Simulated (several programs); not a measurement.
What each method gives for YAs (honeycomb monolayer)

YAs as a honeycomb monolayer, relaxed with r2SCAN in the unnamed code, was computed with several methods. In-plane lattice: a = 4.685 Å, b = 4.685 Å, γ = 120.0°; thickness between the outer nuclei 0.00 Å. Around Y lie 3 As at 2.71 Å; around As lie 3 Y at 2.71 Å. Note: simulated data, non-magnetic, for a generated structure that need not be the stable one.

```
CELL_PARAMETERS angstrom
4.68548 0.00000 0.00000
-2.34274 4.05775 0.00000
0.00000 0.00000 24.60000
ATOMIC_POSITIONS crystal
Y 0.33333 0.66667 0.33331
As 0.66667 0.33333 0.33335
```
Periodic in the plane only; c spans the vacuum.

Gaps and times are for a single point on this cell. Times are rough, from shared hosts (AMD EPYC 7R13 Processor; Arm Neoverse V1; NVIDIA H100 80GB HBM3), and each method has its own mesh and cell size. A dagger marks a closed or tiny gap in a crystal that DFT finds insulating: a failure of the method or a wrong SCF state. PM6 (MOPAC), PM7 (MOPAC), GFN1-xTB (tblite), GFN2-xTB (tblite) treat a cluster of cells at its zone centre, which samples few k points: where these miss a band edge, the gap comes out too large for that reason alone. Gaps from k meshes are read at a limited set of points (mesh, symmetry points, PBE's band edges), so each method's own least gap may be somewhat smaller. xTB and the PM methods were fitted mostly to molecules, and can miss a solid's gap by electronvolts. Minimal bases can be far off for gaps. Times of the plane-wave ladder aren't listed, since it ran on unlike processors and cards. GLLB-SC's gap includes the derivative discontinuity. d marks a direct gap, i an indirect one (no mark: not told apart), a dash a value that wasn't computed or didn't pass its checks.

```csv
method,kind,gap (eV),atoms computed,processor time
PM6 (MOPAC),semi-empirical,4.14,cluster,–
GFN1-xTB (tblite),tight binding,0.27†,cluster,–
GFN2-xTB (tblite),tight binding,0.24†,cluster,–
PM7 (MOPAC),semi-empirical,5.98,cluster,–
light PBE (260 eV and a coarse mesh),light plane-wave,1.67 i,2,3 s
LDA,semilocal,1.53 i,2,–
PBE+SOC,semilocal,1.66 i,2,–
PBE/single zeta (GPAW),small basis,1.98 i,2,–
PBE,semilocal,1.66 i,2,–
r2SCAN,semilocal,2.10 i,2,–
PBE0,hybrid,3.21 i,2,–
HSE06,hybrid,2.51 i,2,–
r2SCAN0,hybrid,3.44 i,2,–
HSE06+SOC,hybrid,2.50 i,2,–
Hartree-Fock,exact exchange,7.02 i,2,–
GLLB-SC (GPAW),model potential,3.73,2,–
```

Against HSE06 (2.51 eV) and with closed or daggered gaps left aside, the nearest gap at the points sampled is that of HSE06+SOC (-0.01 eV) and the farthest that of Hartree-Fock (+4.51 eV). HSE06 is only a yardstick of convenience, and nearness to it can be luck.

Only the rows marked +SOC include spin-orbit coupling.
